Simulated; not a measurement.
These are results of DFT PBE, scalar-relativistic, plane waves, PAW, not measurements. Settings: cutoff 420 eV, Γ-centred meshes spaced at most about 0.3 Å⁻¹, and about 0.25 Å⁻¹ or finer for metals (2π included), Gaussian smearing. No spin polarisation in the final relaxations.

Each of these unrelaxed guesses is relaxed in cell and atoms within its symmetry. A guess keeps its type if space group and coordination stay and the shape of the cell changes little (axis ratios within about 15 %, angles within 6°); the volume may change.

1. BeZn3Te4

```
CELL_PARAMETERS angstrom
2.03072 1.17244 13.26460
-2.03072 1.17244 13.26460
0.00000 -2.34487 13.26460
ATOMIC_POSITIONS crystal
Be 0.00000 0.00000 0.00000
Zn 0.25000 0.25000 0.25000
Zn 0.50000 0.50000 0.50000
Zn 0.75000 0.75000 0.75000
Te 0.62500 0.62500 0.62500
Te 0.87500 0.87500 0.87500
Te 0.12500 0.12500 0.12500
Te 0.37500 0.37500 0.37500
```

2. Zn2Si3N

```
CELL_PARAMETERS angstrom
3.39996 0.00000 0.00000
-1.69998 2.94445 0.00000
0.00000 0.00000 8.33084
ATOMIC_POSITIONS crystal
Zn 0.33333 0.66667 0.66381
Zn 0.66667 0.33333 0.33619
Si 0.33333 0.66667 0.17324
Si 0.66667 0.33333 0.82676
Si 0.00000 0.00000 0.50000
N 0.00000 0.00000 0.00000
```

3. B2Ru3

```
CELL_PARAMETERS angstrom
3.61700 0.00000 0.00000
-1.80850 3.13241 0.00000
0.00000 0.00000 4.38712
ATOMIC_POSITIONS crystal
B 0.66667 0.33333 0.85756
B 0.33333 0.66667 0.14244
Ru 0.66667 0.33333 0.36004
Ru 0.33333 0.66667 0.63996
Ru 0.00000 0.00000 0.00000
```

4. Si2Ge

```
CELL_PARAMETERS angstrom
-1.43049 1.43049 6.06905
1.43049 -1.43049 6.06905
1.43049 1.43049 -6.06905
ATOMIC_POSITIONS crystal
Si 0.66667 0.66667 0.00000
Si 0.33333 0.33333 0.00000
Ge 0.00000 0.00000 0.00000
```

Q: Which keep their type?

A: Guesses 1 and 4 keep their type.

```
guess  kept  start group  end group  V start (Å³/atom)  V end  b/a and c/a, end over start  nearest neighbours start  nearest neighbours end
    1   yes         R-3m       R-3m               23.7   22.8                   1.00, 1.01          Be 6, Te 6, Zn 6        Be 6, Te 6, Zn 6
    2    no        P-3m1      P-3m1               13.9   13.2                   1.00, 1.71           N 6, Si 6, Zn 6     N 6, Si 3/12, Zn 12
    3    no        P-3m1      P-3m1                9.9   11.1                   1.00, 2.13              B 11, Ru 6/8             B 6, Ru 3/6
    4   yes       I4/mmm     I4/mmm               16.6   16.5                   1.00, 1.15              Ge 12, Si 12            Ge 12, Si 12
```

Neighbours count within 15 % of an atom's shortest distance; end groups are read at 0.02 Å (0.05 Å in metals).

These runs have no spin–orbit coupling, which can matter for Te. Cells relaxed within their symmetry can be saddle points.

In counts of neighbours, a slash parts the counts of unlike sites.

Run times: 4 of the runs behind this (PBE cell relaxation; inputs of 3 to 8 atoms) took 2.1 to 9.9 min of wall time each, on one thread of various AMD EPYC, Arm Neoverse and Intel Xeon processors. Launch command: `dft run input.yaml --threads 1 --pin off --max-ram 2560MiB --backend cpu --events-out ev --progress --plain --runs-dir out`. The hosts were shared, so the times are rough. The program was a development build.
